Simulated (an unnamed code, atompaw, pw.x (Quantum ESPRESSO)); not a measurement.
# What a changed setting does to a pw.x run (bcc Si)

Potential: PAW, atompaw 4.2.0.5, PBE; core [Ne], reference 3s2 3p2; waves: 3s (bound): rc 2.25 bohr; 3s channel at -0.4 Ry: rc 2.25 bohr; 3p (bound): rc 2.10 bohr; 3p channel at 3.75 Ry: rc 2.25 bohr; 3d channel at 0.1 Ry: rc 2.25 bohr; 3d channel at 1 Ry: rc 2.25 bohr; local part: troulliermartins scheme with l = 3 at 0 Ry, radius 1.50 bohr; core correction: smooth core density matched at 2.00 bohr; augmentation: besselshape compensation charge, radius 2.20 bohr; PAW radius 2.25 bohr; waves and projectors: custom polynom2 7 10 vanderbiltortho.

The reference run (k-mesh 15³, cutoffs 40/400 Ry, Fermi–Dirac 0.01 Ry, mixing_beta 0.4, conv_thr 1e-9, no spin) gives 0.12 GPa at 14.593 Å³/atom, where all-electron LAPW gives 0.35 GPa. This run, with its own iteration cap, changes conv_thr to 0.0001.

```
&control
  calculation='scf', prefix='x', pseudo_dir='./', outdir='./tmp', tstress=.true., disk_io='none'
/
&system
  ibrav=0, nat=1, ntyp=1, ecutwfc=40, ecutrho=400, nbnd=9,
  occupations='smearing', smearing='fd', degauss=0.01
/
&electrons
  conv_thr=0.0001, mixing_beta=0.4, electron_maxstep=50
/
ATOMIC_SPECIES
Si 1.0 Si.UPF
CELL_PARAMETERS angstrom
  -1.53943562 1.53943562 1.53943562
  1.53943562 -1.53943562 1.53943562
  1.53943562 1.53943562 -1.53943562
ATOMIC_POSITIONS crystal
Si 0.0000 0.0000 0.0000
K_POINTS automatic
15 15 15 0 0 0
```

```bash
pw.x < Si.scf.in > Si.scf.out
```

Question: How does the run end?

Answer: It converges in 3 iterations; the free energy moves by +1.7 meV/atom and the pressure by +0.36 GPa.

```
Message from routine setup:
     using ibrav=0 with symmetry is DISCOURAGED, use correct ibrav instead
     lattice parameter (alat)  =       5.0387  a.u.
     unit-cell volume          =      98.4784 (a.u.)^3
     number of electrons       =         4.00
     number of Kohn-Sham states=            9
     kinetic-energy cutoff     =      40.0000  Ry
     charge density cutoff     =     400.0000  Ry
     scf convergence threshold =      1.0E-04
     Exchange-correlation= SLA PW PBX PBC
     number of k points=   120  Fermi-Dirac smearing, width (Ry)=  0.0100
     iteration #  1     ecut=    40.00 Ry     beta= 0.40
     total energy              =     -46.69021804 Ry
     estimated scf accuracy    <       0.00384509 Ry
     iteration #  2     ecut=    40.00 Ry     beta= 0.40
     total energy              =     -46.69018705 Ry
     estimated scf accuracy    <       0.00118466 Ry
     iteration #  3     ecut=    40.00 Ry     beta= 0.40
     the Fermi energy is    10.4506 ev
!    total energy              =     -46.69031702 Ry
     estimated scf accuracy    <       0.00000758 Ry
     smearing contrib. (-TS)   =      -0.00186151 Ry
     The total energy is F=E-TS. E is the sum of the following terms:
     one-electron contribution =       5.03934483 Ry
     hartree contribution      =       0.02945691 Ry
     xc contribution           =      -2.51720952 Ry
     ewald contribution        =     -10.00782043 Ry
     one-center paw contrib.   =     -39.23222730 Ry
     convergence has been achieved in   3 iterations
          total   stress  (Ry/bohr**3)                   (kbar)     P=        4.81
     Message from routine punch:
     Nothing written, as per user request (disk_io='none')
```

The run took about 5.7 s on one core of a shared host (Intel(R) Xeon(R) Platinum 8488C, 192 threads, 744 GiB, load 80).

The version of Quantum ESPRESSO was 7.5.
